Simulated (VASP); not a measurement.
System: TiFe (CsCl type, first atom moved by 0.06 Å along [111]), 2 atoms in the cell.

```yaml
crystal:
  lattice:
    - [2.95000, 0.00000, 0.00000]
    - [0.00000, 2.95000, 0.00000]
    - [0.00000, 0.00000, 2.95000]
  atoms:
    - { symbol: Ti, position: [0.01174, 0.01174, 0.01174] }
    - { symbol: Fe, position: [0.50000, 0.50000, 0.50000] }
```
Lattice in Å, positions in fractions of it.

Code and potentials: VASP, Ti_sv/Fe_pv, 381 eV. Settings: k-mesh 4×4×4 Γ-centred; Fermi–Dirac smearing of 0.1 eV; no spin polarisation. For HSE06: HFSCREEN = 0.208; HFRCUT = 0; PRECFOCK = Normal.

Plain PBE gives:

```yaml
Pressure: -0.32 GPa
```

```json
{"atom": "Ti1", "Fx (eV/Å)": "-0.231", "Fy (eV/Å)": "-0.231", "Fz (eV/Å)": "-0.231"}
{"atom": "Fe2", "Fx (eV/Å)": "0.231", "Fy (eV/Å)": "0.231", "Fz (eV/Å)": "0.231"}
```

Task: What changes under HSE06?

Result: The pressure drops by 4.76 GPa to -5.08 GPa; the forces move by 32 meV/Å (rms):

```json
{"atom": "Ti1", "Fx (eV/Å)": "-0.249", "Fy (eV/Å)": "-0.249", "Fz (eV/Å)": "-0.249"}
{"atom": "Fe2", "Fx (eV/Å)": "0.249", "Fy (eV/Å)": "0.249", "Fz (eV/Å)": "0.249"}
```

VASP prints the stress at a fixed plane-wave basis, so it holds the Pulay stress of this cutoff.

The k-mesh is coarse, so these values belong to this mesh and can lie far from the converged ones. Potentials made with PBE were used with another functional (at least in: VASP, Ti_sv/Fe_pv, 381 eV (HSE06)).

Of two timed runs behind this (inputs of 2 atoms), the shorter needed 4.9 s of wall time and the longer 27 min, on one MPI rank (processor not recorded). Launch command: `vasp_std`. The hosts were shared with other jobs, which can slow a run.
